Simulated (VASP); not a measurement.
A run of VASP 6.6.1 is set up as follows.

The input INCAR:

```
SYSTEM = TiS
PREC     = Accurate       ! precision mode
ENCUT    = 520            ! plane-wave cutoff, eV
EDIFF    = 1E-6           ! SCF threshold, eV
ISMEAR   = 0              ! smearing method
SIGMA    = 0.05           ! smearing width, eV
LREAL    = .False.        ! projectors in reciprocal space
LASPH    = .True.         ! aspherical terms in the spheres
NELM     = 80             ! most SCF steps
ALGO     = Normal         ! electronic algorithm
ISIF     = 2              ! what is computed and relaxed
LWAVE    = .False.        ! write WAVECAR
LCHARG   = .False.        ! write CHGCAR
ISPIN    = 2              ! spin polarisation
MAGMOM   = 0 0            ! initial moments
LORBIT   = 11             ! projections on sites
LMAXMIX  = 4              ! l up to which the mixer works
METAGGA  = R2SCAN         ! meta-GGA
LMIXTAU  = .True.       
NBANDS   = 20             ! bands
```

File KPOINTS:

```
regular mesh
0
Gamma
  6 6 5
  0 0 0
```

POSCAR

```
TiS
1.0
    3.6086577700      0.0000000000      0.0000000000
   -1.8043288800      3.1251893000      0.0000000000
    0.0000000000      0.0000000000      3.5218711900
Ti S
1 1
Direct
    0.0000000000      0.0000000000      0.0000000000
    0.6666666667      0.3333333333      0.5000000000
```

Potentials or basis: VASP PAW PBE potentials, release 64 (Ti_sv, S).

Run with:

```bash
$ cat potpaw_PBE.64/Ti_sv/POTCAR potpaw_PBE.64/S/POTCAR > POTCAR
$ mpirun -np 1 vasp_std > vasp.out
```

Q: Predict the net moment.

A: 0.00 μB per cell.

Q: Predict the pressure.

A: -22.8 GPa.

Stress tensor (GPa, compression positive):
```
-21.35   0.00   0.00
  0.00 -21.35   0.00
  0.00   0.00 -25.61
```

Caveat: so large a pressure means that the cell lies far from this level's equilibrium, or that cutoff or potentials fall short; the potentials were made for another functional, which shifts forces and pressure.

Run time: the r2SCAN single point behind this (2 atoms in its input) took 65 s (wall time) on one MPI rank of Intel Xeon 6975P-C (Granite Rapids). The host was shared with other jobs, which can slow a run.
